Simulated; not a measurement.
All numbers below come from an electronic-structure code, DFT PBE, scalar-relativistic, plane waves, PAW. Settings: cutoff 420 eV, Γ-centred meshes spaced at most about 0.3 Å⁻¹, and about 0.25 Å⁻¹ or finer for metals (2π included), Gaussian smearing. No spin polarisation.

These are static total energies at zero pressure.

Question: Order these relaxed structures of TaGe3Pd2 by energy, lowest first, with the energy over the lowest of them.
A.

```xyz
6
Lattice="5.3618 0.0000 0.0000 -2.6809 4.6434 0.0000 0.0000 0.0000 4.2279" Properties=species:S:1:pos:R:3 pbc="T T T"
Ta    0.0000    0.0000    0.0000
Ge    2.6809    0.0000    2.1140
Ge    1.3404    2.3217    2.1140
Ge   -1.3404    2.3217    2.1140
Pd    0.0000    3.0956    0.0000
Pd    2.6809    1.5478    0.0000
```

B.

```xyz
6
Lattice="3.2633 0.0000 0.0000 0.0000 3.2633 0.0000 0.0000 0.0000 9.1262" Properties=species:S:1:pos:R:3 pbc="T T T"
Ta    0.0000    0.0000    0.0000
Ge    1.6317    1.6317    1.4924
Ge    1.6317    1.6317    4.5631
Ge    1.6317    1.6317    7.6338
Pd    0.0000    0.0000    3.0798
Pd    0.0000    0.0000    6.0464
```

Answer: B (0 meV/atom), A (451 meV/atom). Forms: B P4/mmm; A P6/mmm. Counting Ge atoms around Pd and Ta (those within 1.25 times the shortest such distance or 1.15 times the sum of covalent radii, 1.27 where that leaves under three): B has Ta 8, Pd 8; A has Ta 12, Pd 6. Both come from invented guesses.

Spin–orbit coupling, which can matter for Ta, is left out. Cells relaxed within their symmetry can be saddle points. Some structure types and database cells were kept out of the candidates from the start, so a known form may be missing.
